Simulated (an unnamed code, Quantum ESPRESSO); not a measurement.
# Tuning the work function of Fe(100), part 6 of 8

Aim: how a monolayer of each of several elements shifts the work function of Fe(100).

Quantum ESPRESSO 7.5; plane-wave DFT, PBE, GBRV ultrasoft pseudopotentials; geometry by the unnamed code with PAW datasets.

So far. Step 7 (Projections on atomic orbitals, Si overlayer): The atomic orbitals miss 0.6 % of the occupied states; for empty states the projections can miss much more. Step 8 (Relaxation with the unnamed code, Ge overlayer): The relaxation lowers the energy by 4 meV an atom. Held were the atoms numbered 1, 2 and 3; the forces quoted are those on the free ones.

### 9. SCF with pw.x, Ge overlayer

Level of this step: plane-wave DFT, PBE, GBRV ultrasoft pseudopotentials (Quantum ESPRESSO 7.5).

Contents of Ge.esm.in:

```
&control
  prefix = 'Ge.esm'
  outdir = './out'
  pseudo_dir = './pseudo'
  calculation = 'scf'
  tprnfor = .true.
/
&system
  ibrav = 0
  nat = 6
  ntyp = 2
  ecutwfc = 40
  ecutrho = 200
  occupations = 'smearing'
  smearing = 'mv'
  degauss = 0.02
  assume_isolated = 'esm'
  esm_bc = 'bc1'
  nspin = 2
  starting_magnetization(1) = 0.42
/
&electrons
  conv_thr = 1e-07
  mixing_beta = 0.4
  electron_maxstep = 120
  mixing_mode = 'local-TF'
/
ATOMIC_SPECIES
  Fe  55.8450  fe_pbe_v1.5.uspp.F.UPF
  Ge  72.6300  ge_pbe_v1.4.uspp.F.UPF
CELL_PARAMETERS angstrom
  2.87000000000000 0.00000000000000 0.00000000000000
  0.00000000000000 2.87000000000000 0.00000000000000
  0.00000000000000 0.00000000000000 24.74000000000000
ATOMIC_POSITIONS crystal
  Fe  0.000000000000 0.000000000000 -0.144957703232
  Fe  0.500000000000 0.500000000000 -0.086954469632
  Fe  0.000000000000 0.000000000000 -0.028951235932
  Fe  0.500000000000 0.500000000000 0.029213297294
  Fe  -0.000000000000 0.000000000000 0.083739000771
  Ge  0.500000000000 0.500000000000 0.144957703232
K_POINTS automatic
  8 8 1 0 0 0
```

The run is started by

```bash
> OMP_NUM_THREADS=1 mpirun -n 4 pw.x -nk 4 -in Ge.esm.in > Ge.esm.out
```

Numbers of over 12 decimals in the logs are rounded to 6 here.

Output:

```text
[banner, memory and clock lines left out]
Program PWSCF v.7.5 starts

          URL

     Message from routine setup:
     using ibrav=0 with symmetry is DISCOURAGED, use correct ibrav instead

     G-vector sticks info

     bravais-lattice index     =            0
     lattice parameter (alat)  =       5.4235  a.u.
     unit-cell volume          =    1375.1817 (a.u.)^3
     number of atoms/cell      =            6
     number of atomic types    =            2
     number of electrons       =        94.00
     number of Kohn-Sham states=           56
     kinetic-energy cutoff     =      40.0000  Ry
     charge density cutoff     =     200.0000  Ry
     scf convergence threshold =      1.0E-07
     mixing beta               =       0.4000
     number of iterations used =            8  local-TF  mixing
     Exchange-correlation=  SLA  PW   PBX  PBC
                           (   1   4   3   4   0   0   0)

     Effective Screening Medium Method
     Boundary Conditions: Vacuum-Slab-Vacuum
     total charge in unit cell        =   0.0000
     grid points for fit at edges     =        4

     celldm(1)=   5.423514  celldm(2)=   0.000000  celldm(3)=   0.000000
     celldm(4)=   0.000000  celldm(5)=   0.000000  celldm(6)=   0.000000

     crystal axes: (cart. coord. in units of alat)
               a(1) = (   1.000000   0.000000   0.000000 )
               a(2) = (   0.000000   1.000000   0.000000 )
               a(3) = (   0.000000   0.000000   8.620209 )

     reciprocal axes: (cart. coord. in units 2 pi/alat)
               b(1) = (  1.000000  0.000000  0.000000 )
               b(2) = (  0.000000  1.000000  0.000000 )
               b(3) = (  0.000000  0.000000  0.116006 )

     PseudoPot. # 1 for Fe read from file:
     ./pseudo/fe_pbe_v1.5.uspp.F.UPF
     Pseudo is Ultrasoft + core correction, Zval = 16.0
     Generated by new atomic code, or converted to UPF format
     Using radial grid of  861 points,  6 beta functions with:
                l(1) =   0
                l(2) =   0
                l(3) =   1
                l(4) =   1
                l(5) =   2
                l(6) =   2
     Q(r) pseudized with  8 coefficients,  rinner =    1.000   1.000   1.000
                                                       1.000   1.000

     PseudoPot. # 2 for Ge read from file:
     ./pseudo/ge_pbe_v1.4.uspp.F.UPF
     Pseudo is Ultrasoft + core correction, Zval = 14.0
     Generated by new atomic code, or converted to UPF format
     Using radial grid of  873 points,  6 beta functions with:
                l(1) =   0
                l(2) =   0
                l(3) =   1
                l(4) =   1
                l(5) =   2
                l(6) =   2
     Q(r) pseudized with  8 coefficients,  rinner =    1.400   1.400   1.400
                                                       1.400   1.400

[...]
negative rho (up, down):  1.068E-02 5.770E-03

     total energy              =   -1465.20230076 Ry
     estimated scf accuracy    <       6.46357237 Ry

     total magnetization       =     0.56 Bohr mag/cell
     absolute magnetization    =    10.90 Bohr mag/cell

     iteration #115     ecut=    40.00 Ry     beta= 0.40
     Davidson diagonalization with overlap
     ethr =  1.03E-03,  avg # of iterations =  1.0

     negative rho (up, down):  1.183E-02 5.884E-03

     total energy              =   -1465.20674725 Ry
     estimated scf accuracy    <       3.59635848 Ry

     total magnetization       =     0.61 Bohr mag/cell
     absolute magnetization    =    10.67 Bohr mag/cell

     iteration #116     ecut=    40.00 Ry     beta= 0.40
     Davidson diagonalization with overlap
     ethr =  1.03E-03,  avg # of iterations =  1.0

     negative rho (up, down):  1.425E-02 7.310E-03

     total energy              =   -1465.19138086 Ry
     estimated scf accuracy    <       1.88237444 Ry

     total magnetization       =     0.87 Bohr mag/cell
     absolute magnetization    =    10.34 Bohr mag/cell

     iteration #117     ecut=    40.00 Ry     beta= 0.40
     Davidson diagonalization with overlap
     ethr =  1.03E-03,  avg # of iterations =  1.0

     negative rho (up, down):  3.736E-02 3.102E-02

     total energy              =   -1465.08859152 Ry
     estimated scf accuracy    <       1.42587644 Ry

     total magnetization       =     0.84 Bohr mag/cell
     absolute magnetization    =    10.35 Bohr mag/cell

     iteration #118     ecut=    40.00 Ry     beta= 0.40
     Davidson diagonalization with overlap
     ethr =  1.03E-03,  avg # of iterations =  1.0

     negative rho (up, down):  2.871E-02 2.802E-02

     total energy              =   -1465.12772636 Ry
     estimated scf accuracy    <       0.13219900 Ry

     total magnetization       =     0.80 Bohr mag/cell
     absolute magnetization    =    10.48 Bohr mag/cell

     iteration #119     ecut=    40.00 Ry     beta= 0.40
     Davidson diagonalization with overlap
     ethr =  1.41E-04,  avg # of iterations =  4.5

     negative rho (up, down):  2.764E-02 2.738E-02

     total energy              =   -1465.13873415 Ry
     estimated scf accuracy    <       0.06320854 Ry

     total magnetization       =     1.10 Bohr mag/cell
     absolute magnetization    =    10.76 Bohr mag/cell

     iteration #120     ecut=    40.00 Ry     beta= 0.40
     Davidson diagonalization with overlap
     c_bands:  1 eigenvalues not converged
     ethr =  6.72E-05,  avg # of iterations =  9.4

     negative rho (up, down):  1.955E-02 2.016E-02

     total energy              =   -1465.15203080 Ry
     estimated scf accuracy    <       0.08034331 Ry

     total magnetization       =     1.34 Bohr mag/cell
     absolute magnetization    =    10.88 Bohr mag/cell

     End of self-consistent calculation

     convergence NOT achieved after 120 iterations: stopping

     XML data file, charge density

Note: The following floating-point exceptions are signalling: IEEE_DIVIDE_BY_ZERO IEEE_UNDERFLOW_FLAG
Note: The following floating-point exceptions are signalling: IEEE_DIVIDE_BY_ZERO IEEE_UNDERFLOW_FLAG
Note: The following floating-point exceptions are signalling: IEEE_DIVIDE_BY_ZERO IEEE_UNDERFLOW_FLAG
Note: The following floating-point exceptions are signalling: IEEE_DIVIDE_BY_ZERO IEEE_UNDERFLOW_FLAG
```

The run ended without convergence. The estimated SCF accuracy went from 2.49e+03 Ry in the first cycle kept to 0.0632 Ry at best and 0.0803 Ry in the last.

More iterations help only where the error still falls; otherwise the mixing, the start or the set-up has to change.

### 10. Geometry from the unnamed code, Pb overlayer

Level of this step: plane-wave DFT, PBE, unnamed-code PAW (unnamed code).

System of this step: Fe(100), 5 layers, one monolayer of Pb on hollow sites. The cell holds 6 atoms: 5 Fe and 1 Pb. Cell: a = 2.870 Å, b = 2.870 Å, c = 24.740 Å, α = 90.0°, β = 90.0°, γ = 90.0°. It derives from Fe. Vacuum lies along c.

Contents of input.yaml:

```yaml
crystal:
  lattice:
    - [2.87, 0.0, 0.0]
    - [0.0, 2.87, 0.0]
    - [0.0, 0.0, 24.74]
  atoms:
    - { symbol: Fe, position: [0.0, 0.0, 0.3354890865], spin: 2.5 }
    - { symbol: Fe, position: [0.5, 0.5, 0.3934923201], spin: 2.5 }
    - { symbol: Fe, position: [0.0, 0.0, 0.4514955538], spin: 2.5 }
    - { symbol: Fe, position: [0.5, 0.5, 0.5094987874], spin: 2.5 }
    - { symbol: Fe, position: [0.0, 0.0, 0.567502021], spin: 2.5 }
    - { symbol: Pb, position: [0.5, 0.5, 0.6443001957] }
magnetization:
  spin_polarized: true
kpoints:
  mp_grid: { grid: [8, 8, 1] }
hamiltonian:
  xc: pbe
scf:
  occupations: { method: fermi_dirac, width: 0.1 }
  convergence: { dr2_threshold: 1.0e-08 }
efield:
  axis: 3
  dipole_correction: true
  ramp_position: 0.97
  ramp_width: 0.04
relax:
  f_tol: 0.01
  constraints: [{ sites: [0, 1, 2] }]
output:
  write_potential: true
  write_density: true
  volumetric_format: npy
```

The run is started by

```bash
> dft run input.yaml --threads 4 --pin off --max-ram 8192MiB --backend cpu --events-out ev --progress --plain --runs-dir out
```

Output:

```text
[...]
Crystal: 6 atoms, lattice volume = 203.781 Å³
Basis set: ecut = 420 eV, 3991 PW (Γ), exchange–correlation on 40×40×360 points (8 copies of the dense FFT grid, shifted against one another)
Bands: 64, of which v1, the nominal top of the filled ones, is band 47 counted from 1 (46 counted from 0)
[...]
atoms:
    - { symbol: Fe, position: [0.0, 0.0, 0.335489] }
    - { symbol: Fe, position: [0.5, 0.5, 0.3934923201] }
    - { symbol: Fe, position: [0.0, 0.0, 0.451496] }
    - { symbol: Fe, position: [0.5, 0.5, 0.508848] }
    - { symbol: Fe, position: [0, 0.0, 0.563743] }
    - { symbol: Pb, position: [0.5, 0.5, 0.654152] }
[key lines of the parts left out:]
SCF converged after 10 iterations
Magnetization: 12.4523 μB (53.2261 up, 40.7739 down)
Free energy (F): -34306.421997 eV
Fermi energy:    4.660423 eV
Dipole field:    D = -0.001714 V/Å  (p = -0.001930 e·Å, saw-weighted, corrected)
Work function:   Φ+ = 3.9117 eV   Φ− = 3.8693 eV
```

Run time: 55 s. Hardware: 4 threads; peak memory 0.74 GiB.

The steps of the relaxation:

```csv
step,energy less that of the first step (eV),largest force component (eV/Å)
1,0.0000,1.6114
2,-0.1901,0.2517
3,-0.1957,0.0391
4,-0.1958,0.0156
5,-0.1960,0.0010
```

Forces are held to the 8 operations that the run works with; a distortion that breaks them can't arise in this run.

The atoms that moved most (Å):

```csv
atom,dx,dy,dz,length
Pb6,0.000,0.000,0.244,0.244
Fe5,0.000,0.000,-0.093,0.093
Fe4,0.000,0.000,-0.016,0.016
```

Final coordinates:

```xyz
6
Lattice="2.8700 0.0000 0.0000 0.0000 2.8700 0.0000 0.0000 0.0000 24.7400" Properties=species:S:1:pos:R:3
Fe    0.0000    0.0000    8.3000
Fe    1.4350    1.4350    9.7350
Fe    0.0000    0.0000   11.1700
Fe    1.4350    1.4350   12.5889
Fe    0.0000    0.0000   13.9470
Pb    1.4350    1.4350   16.1837
```

The relaxation lowers the energy by 33 meV an atom. Held were the atoms numbered 1, 2 and 3; the forces quoted are those on the free ones.

Numbers from this step:

```
free energy                     : -34306.4220 eV
energy at zero smearing         : -34306.3158 eV
smearing term TS                : 0.2124 eV
Fermi energy                    : 4.660 eV
magnetization                   : 12.45 μB
absolute magnetization          : 13.18 μB
site moments                    : 2.967, 2.389, 2.436, 2.252, 2.471, -0.02996 μB
work function of the upper face : 3.912 eV
work function of the lower face : 3.869 eV
dipole along the normal         : -0.001930 e·Å
```

[end of part 6 of 8]

[Logs are printed without paths, hosts, clocks, repeated set-up lines and the standing remarks that a program may print on its own settings, such as how far it seeks lower states.]

[Hosts, paths, dates, database ids (printed as entryN), source tags and the programs' standing remarks are cut or masked in the printed files.]

[Maps of the electrostatic potential energy from the unnamed code leave out the sawtooth potential of an applied field or a dipole correction, so their vacuum need not be flat; planar profiles and work functions include it.]
